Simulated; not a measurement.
## Ga2Te3O: competing structures

All numbers below come from DFT PBE, scalar-relativistic, plane waves, PAW. All cells share a 420 eV cutoff and Γ-centred k meshes spaced at most about 0.3 Å⁻¹ (about 0.25 or finer for metals, 2π included). No spin polarisation.

Formation energies are uncorrected and refer to the elements' standard structures at the same level (O₂ as a molecule).

Temperature and zero-point effects are left out. Larger cells and other orderings weren't all tried, so the list isn't exhaustive. No dispersion correction is applied, so the spacing and binding between layers, chains or molecules are poorly described (Cmmm, P6mm), and this can change margins and order among such cells. Spin–orbit coupling, which can matter for Te, is left out. The reference form of Te is held partly by dispersion forces, which this level lacks.

Invented guesses were relaxed alike, and ends that match in structure were merged. ΔE counts from the first row. Coordination counts O or Te atoms around Ga (for each partner element, those within 1.25 times its shortest distance or 1.15 times the sum of covalent radii, where it is the nearest in units of that sum or under 1.3; a plus sign parts groups by distance over the sum of covalent radii; the shortest distance is added where it exceeds 1.18 times the sum of covalent radii). The ends were matched against large subsets of the Crystallography Open Database and the Materials Project, so a missing match doesn't prove that a structure is unreported.

```
#                               reached from  type and space group  atoms  Å³/atom       coordination  ΔE (meV/atom)  gap on mesh (eV)  in databases
1                      Li3GdBi2 type (P-3m1)       P-3m1 (No. 164)      6     22.9               Ga 3              0              0.00      no match
2                                random cell         Cmmm (No. 65)      6     34.8    Ga 4 from 3.1 Å            131              0.00      no match
3                        Y2Al3Fe type (R-3m)        R-3m (No. 166)      6     24.1               Ga 3            193              0.00      no match
4                       NaSn2Pd3 type (P6mm)        P6mm (No. 183)      6     30.8  Ga 3+3 from 3.1 Å            495              0.00      no match
5  CsAu3S2 type (P-3m1), changed on relaxing      P6/mmm (No. 191)      6     29.9    Ga 6 from 3.4 Å            585              0.00      no match
6                                random cell      P6/mmm (No. 191)      6     40.1               Ga 3            812              0.00      no match
```

The lowest: Space group P-3m1 (No. 164), trigonal, a = 3.974 Å, c = 10.063 Å. Around Ga lie 3 O at 2.49 Å, 3 Ga at 3.01 Å and 3 Te at 3.04 Å; around Te on a site of symmetry -3m lie 6 Te at 3.09 Å; Te on a site of symmetry 3m is surrounded by 3 Ga at 3.04 Å and 3 Te at 3.09 Å; O is surrounded by 6 Ga at 2.49 Å. Its energy over the elements is −0.11 eV/atom. A negative formation energy is needed for stability but isn't enough: competing phases decide. An observed structure of this formula, if there is one, may be missing.

```
Ga Te O
1.0
     3.97370    0.00000    0.00000
    -1.98685    3.44133    0.00000
     0.00000    0.00000   10.06338
Ga Te O
2 3 1
Direct
  0.66667 0.33333 0.09687
  0.33333 0.66667 0.90313
  0.00000 0.00000 0.50000
  0.66667 0.33333 0.70566
  0.33333 0.66667 0.29434
  0.00000 0.00000 0.00000
```

The second: Space group Cmmm (No. 65), orthorhombic, a = 4.141 Å, b = 11.149 Å, c = 9.043 Å. Ga is surrounded by 2 Ga at 2.87 Å and 4 Te at 3.08 Å; around Te on a site of symmetry mm2 lie 1 Te at 2.81 Å, 4 Ga at 3.08 Å and 1 O at 3.11 Å; Te on a site of symmetry mmm is surrounded by 2 O at 2.07 Å; around O lie 2 Te at 2.07 Å and 2 Te at 3.11 Å. The shortest distance is 2.49 Å (Ga–O) in the first and 2.07 Å (Te–O) in the second. The second holds Te–Te pairs (shortest 2.81 Å); in the first the shortest Te–Te distance is 3.09 Å, near bonding range too. Cells relaxed within their symmetry can be saddle points.

```
CELL_PARAMETERS angstrom
2.07037 -5.57451 0.00000
2.07037 5.57451 0.00000
0.00000 0.00000 9.04324
ATOMIC_POSITIONS crystal
Ga 0.83890 0.16110 0.00000
Ga 0.16110 0.83890 0.00000
Te 0.50000 0.50000 0.15560
Te 0.50000 0.50000 0.84440
Te 0.00000 0.00000 0.50000
O 0.50000 0.50000 0.50000
```

Some candidate types were left out of the draw beforehand, so a known form may be missing.
